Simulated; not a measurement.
**TlBiS2 (NaFeO2 type): equation of state**

The task here is to estimate one member of a computed series from the others.

Program: an electronic-structure code. Level of theory: DFT PBE, scalar-relativistic, plane waves, PAW. These are calculated values, not measurements.

3 further runs of the same task are left out: 3 that didn't finish.

## The system as given

The structure is trigonal, space group R-3m (No. 166). The conventional cell has a = 4.157 Å, b = 4.157 Å, c = 22.347 Å, α = 90.00°, β = 90.00°, γ = 120.00°. Tl (site symmetry -3m) is surrounded by 6 S at 3.23 Å. Bi (site symmetry -3m) is surrounded by 6 S at 2.87 Å. Around S (site symmetry 3m) lie 3 Bi at 2.87 Å and 3 Tl at 3.23 Å.

Coordinates:

```xyz
4
Lattice="2.0784 1.2000 7.4489 -2.0784 1.2000 7.4489 0.0000 -2.3999 7.4489" Properties=species:S:1:pos:R:3 pbc="T T T"
Tl    0.0000    0.0000   11.1733
Bi    0.0000    0.0000    0.0000
S     0.0000    0.0000    5.8815
S     0.0000    0.0000   16.4652
```

This cell comes from an earlier session at PBE: 27.867 Å³/atom at 0.00 GPa, on a 10×10×10 mesh.

Volume factors to run: 0.980, 1.020, 0.960, 1.040, 1.070, 1.100, 0.945.

The first run:

File input.yaml:

```yaml
crystal:
  lattice:
    - [2.06446688, 1.1919205089, 7.3989032049]
    - [-2.06446688, 1.1919205089, 7.3989032049]
    - [0.0, -2.3838410179, 7.3989032049]
  atoms:
    - { symbol: Tl, position: [0.5, 0.5, 0.5] }
    - { symbol: Bi, position: [0.0, 0.0, 0.0] }
    - { symbol: S, position: [0.2631924511, 0.2631924511, 0.2631924511] }
    - { symbol: S, position: [0.7368075489, 0.7368075489, 0.7368075489] }
basis:
  ecutwfc: 420
  ecutrho_ratio: 4
kpoints:
  mp_grid: { grid: [10, 10, 10] }
hamiltonian:
  xc: pbe
scf:
  occupations: { method: gaussian, width: 0.05 }
output:
  forces: true
  stress: true
  eigenvalues: true
relax:
  f_tol: 0.01
  max_steps: 40
  cell: { stress_tol: 0.1, fix: [volume] }
```

Started as:

```sh
dft run input.yaml --threads 2 --pin off --max-ram 2662MiB --backend cpu --events-out ev --progress --plain --runs-dir out
```

Among the steps run: Scaling the volume by 0.980; Volume × 1.020; Volume × 0.960; Volume × 1.040; At 1.070 of the relaxed volume; At 1.100 of the relaxed volume; At 0.945 of the relaxed volume.

One of the session's tables, all rows but one given; the rest of the session is left out.

It belongs to the step «Energy and pressure against volume». 

| volume (Å³/atom) | energy (meV/atom) | pressure (GPa) | gap (eV) |
| --- | --- | --- | --- |
| 26.334 | 11.76 | 2.60 | 0.29 |
| 26.752 | 6.02 | 1.81 | 0.36 |
| 27.310 | 1.44 | 0.85 | 0.43 |
| 27.867 | 0.00 | 0.00 | 0.50 |
| 28.424 | 1.38 | -0.78 | 0.56 |
| 28.982 | ? | ? | ? |
| 29.818 | 15.21 | -2.34 | 0.71 |
| 30.654 | 29.37 | -3.08 | 0.78 |

Q: Estimate the row for volume (Å³/atom) = 28.982 from the others.

Worked estimate for «energy (meV/atom)». A straight line through the neighbours (28.424, 1.38) and (29.818, 15.21) gives 1.38 + (15.21 − 1.38) × (28.982 − 28.424) / (29.818 − 28.424) = 6.92; a parabola fitted to 4 rows on both sides gives 5.40.

The run gave: energy (meV/atom): 5.27; pressure (GPa): -1.46; gap (eV): 0.62. In «energy (meV/atom)» the line misses by +1.65 and the parabola by +0.13.

Wall-clock times with 4 atoms in the input, where recorded: PBE fixed-volume relaxation (7 runs), 54 to 76 s each; PBE single point, 83 s. They ran on 2 threads of Arm Neoverse N1. This isn't a like-for-like benchmark. The hosts were shared, so the times are rough. The program was a development build.
